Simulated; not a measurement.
Method: DFT PBE, scalar-relativistic, plane waves, PAW. All cells share a 420 eV cutoff and Γ-centred k meshes spaced at most about 0.3 Å⁻¹ (2π included). No spin polarisation.

Temperature and zero-point effects are left out.

Two relaxed structures of Hf3ZrS8:

A.

```
CELL_PARAMETERS angstrom
6.33963 -3.66019 0.00000
6.33963 3.66019 0.00000
-6.33961 0.00000 6.82052
ATOMIC_POSITIONS crystal
Zr 0.00000 0.00000 0.00000
Hf 0.50000 0.50000 0.00000
Hf 0.00000 0.50000 0.00000
Hf 0.50000 0.00000 0.00000
S 0.77259 0.77259 0.21185
S 0.27393 0.27393 0.21228
S 0.77057 0.27393 0.21229
S 0.27393 0.77057 0.21229
S 0.22943 0.72607 0.78771
S 0.72607 0.22943 0.78771
S 0.22741 0.22741 0.78815
S 0.72607 0.72607 0.78772
```

B.

```
CELL_PARAMETERS angstrom
3.66017 0.00000 0.00000
-1.83008 3.16980 0.00000
0.00000 0.00000 27.33459
ATOMIC_POSITIONS crystal
Zr 0.00000 0.00000 0.50000
Hf 0.00000 0.00000 0.74943
Hf 0.00000 0.00000 0.00000
Hf 0.00000 0.00000 0.25057
S 0.33333 0.66667 0.80221
S 0.33333 0.66667 0.05278
S 0.33333 0.66667 0.30335
S 0.33333 0.66667 0.55340
S 0.66667 0.33333 0.94722
S 0.66667 0.33333 0.19779
S 0.66667 0.33333 0.44660
S 0.66667 0.33333 0.69665
```

Problem. Which arrangement of the elements on these sites is preferred, and by what margin?

Solution. They are level within the accuracy (under 1 meV/atom apart). The two share one framework of sites and differ in which element sits where. A has Zr and Hf ordered on cadmium iodide sites, space group C2/m (No. 12), 26.4 Å³/atom and a gap of 1.18 eV on its mesh; B has Zr and Hf ordered on cadmium iodide sites, space group P-3m1 (No. 164), 26.4 Å³/atom and a gap of 1.11 eV. Counting S atoms around Hf and Zr (those within 1.25 times the shortest such distance or 1.15 times the sum of covalent radii, 1.27 where that leaves under three), A and B both have Hf 6, Zr 6. In A, Zr has 6 S at 2.57 Å and 6 Hf at 3.66 Å; Hf on a site of symmetry 2/m has 6 S at 2.56 Å, 4 Hf at 3.66 Å and 2 Zr at 3.66 Å; around S on a site of symmetry m lie 3 Hf at 2.56 Å; 3 more sites not described. In B, Zr has 6 S at 2.57 Å; Hf on a site of symmetry 3m has 6 S at 2.56 Å; S on its first site has 3 Hf at 2.56 Å; 4 more sites not described. Both come from invented guesses. Shaken at random and relaxed again, A came back. Shaken at random and relaxed again, B came back.

Weakly bound directions are ill-defined at this level, which has no dispersion term (C2/m, P-3m1), and this can change margins and order among such cells. Spin–orbit coupling, which can matter for Hf, is left out. Kohn–Sham gaps at this level usually fall short of measured ones.
